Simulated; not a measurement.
An input:

```yaml
crystal:
  lattice:
    - [3.2151693234, 0.0, 0.0]
    - [-1.6075846617, 2.7844183115, 0.0]
    - [0.0, 0.0, 10.4564921499]
  atoms:
    - { symbol: Mg, position: [0.0, 1.0, 0.0] }
    - { symbol: Mg, position: [1.0, 1.0, 0.5] }
    - { symbol: Mg, position: [0.3333333333, 0.6666666667, 0.25] }
    - { symbol: Mg, position: [0.6666666667, 0.3333333333, 0.75] }
hamiltonian:
  xc: lda
  pseudopotentials:
    kind: paw
    paw:
      Mg: "pseudopotentials/Mg.paw"
basis:
  ecutwfc: 420
  fft_grid_basis: typed
kpoints:
  mp_grid: { grid: [13, 13, 4], shift: [0, 0, 0] }
magnetization:
  spin_polarized: false
scf:
  occupations: { method: fermi_dirac, width: 0.1 }
  lower_state_search: "off"
output:
  stress: true
```

Terminal output

```
Warning: the record states the generating functional pbe (its physics header spells it `PBE`), which answers neither for hamiltonian.xc's functional nor for the lda family's — results may be inconsistent (PPs are generated against a specific XC)
Engine: dft, x86_64-unknown-linux-gnu
Pseudopotentials: kind: paw
Pseudopotential: Mg, paw, valence charge 10, recommended cutoff 420 eV (normal) 
Functional definition: SPW92
  exchange = slater_x
  correlation = pw_c
Crystal: 4 atoms, lattice volume = 93.610 Å³
Basis set: ecut = 420 eV, 1895 PW (Γ)
Bands: 24, of which v1, the nominal top of the filled ones, is band 20 counted from 1 (19 counted from 0)
Symmetry: 24 space group operations
Space group: P63/mmc (ITA 194), of the structure as read, at distance tolerance 4.5e-5 Å
k-points: 63 of 676
Non-local potential: Mg, projectors of the file, l = 0: 3, l = 1: 2, l = 2: 1
PAW form: soft (Blöchl's): semilocal exchange-correlation on the pseudo side does not see the compensation charge
PAW frozen core: Mg, regenerated for the run's functional, and the local potential with it (the file was generated under x = pbe(κ = 0.804, μ = 0.2195149727645171), c = pbe(β = 0.06672455060314922))
PAW one-centre angular grid: Mg, 110 points (default); XC on 64 Gauss nodes
Initial density: superposition of atomic densities (neutral atoms: chi_scale 0, normalization atom), corrected by the library's trained network
Initial wavefunctions: pseudopotential atomic-orbital guess
Functional: x = slater, c = lda
SCF iter   1: F=—  HF=-7606.362973 eV  |F-HF|=—  |Δ(HF+E_count)|=         —  Δρ=6.24e-3  dr2=1.27e-2  ethr=1.77e-3  ⟨swp⟩=5.8  Hψ=6969  notcnv=0
SCF iter   2: F=—  HF=-7606.349329 eV  |F-HF|=—  |Δ(HF+E_count)|=   1.36e-2  Δρ=2.37e-3  dr2=2.77e-3  ethr=3.17e-5  ⟨swp⟩=2.0  Hψ=3069  notcnv=0
SCF iter   3: F=—  HF=-7606.348622 eV  |F-HF|=—  |Δ(HF+E_count)|=   7.08e-4  Δρ=7.35e-4  dr2=5.88e-4  ethr=6.93e-6  ⟨swp⟩=2.0  Hψ=2520  notcnv=0
SCF iter   4: F=—  HF=-7606.348596 eV  |F-HF|=—  |Δ(HF+E_count)|=   2.54e-5  Δρ=1.06e-4  dr2=1.18e-5  ethr=1.47e-6  ⟨swp⟩=1.0  Hψ=1512  notcnv=0
SCF iter   5: F=—  HF=-7606.348596 eV  |F-HF|=—  |Δ(HF+E_count)|=   1.08e-7  Δρ=1.60e-5  dr2=1.38e-7  ethr=2.96e-8  ⟨swp⟩=3.0  Hψ=2852  notcnv=0
SCF iter   6: F=-7606.348596 eV  HF=-7606.348596 eV  |F-HF|=1.69e-9  |Δ(HF+E_count)|=   1.37e-7  Δρ=3.46e-6  dr2=1.14e-8  ethr=2.50e-10  ⟨swp⟩=4.0  Hψ=4599  notcnv=0
SCF 1 converged in 6 iterations: F = -7606.348596 eV  dr2 = 1.14e-8
SCF converged after 6 iterations
Free energy (F): -7606.348596 eV
Harris-Foulkes:  -7606.348596 eV  (|F-HF|=1.69e-9)
Internal energy: -7606.280403 eV  (E = F + TS)
E sigma→0 (E₀):  -7606.314500 eV
Entropy (-TS):   -0.068194 eV (-17.048 meV/atom)
Fermi energy:    5.345396 eV
--- Per-component energies (eV) ---
  E_band       = -1439.191638
  E_kinetic    = 300.189528
  E_local      = -6511.591362  (includes V_loc(G=0)·N_el)
  E_nonlocal   = 386.645104
  E_hartree    = 2324.075110
  E_xc         = -112.277678
  E_vxc        = -145.953560  (∫ρ·V_xc dr)
  E_paw        = -1085.953235  (= ΣΔE_a)
  E_vpaw       = -116.633696  (= ΣTr[D̂ρ^β])
  E_aug_tail   = -0.000002  (compensation charges beyond the density's cutoff)
  E_ewald      = -2907.969785
  E_core_change = 0.601917  (= ΣΔE_core)
  E_smearing   = -0.068194  (= −TS)
  E_closure    = 0.000000  (closes the sum)
  Σ components = -7606.348596   (vs F -7606.348596, Δ=0.00e0)
--- Stress (GPa, compression-positive) ---
       -2.515862       0.000000       0.000000
       -0.000000      -2.515862       0.000000
        0.000000       0.000000      -2.468006
  P = ⅓ Tr σ = -2.4999 GPa (-24.999 kbar)
```

Command:

```sh
dft run input.yaml --threads 2 --pin off --max-ram 5120MiB --backend cpu --events-out ev --progress --plain --runs-dir out
```

On 2 threads of Intel(R) Xeon(R) Platinum 8488C (Sapphire Rapids) (shared host) this took about 2.6 s of wall time and 4.5 s of CPU time.
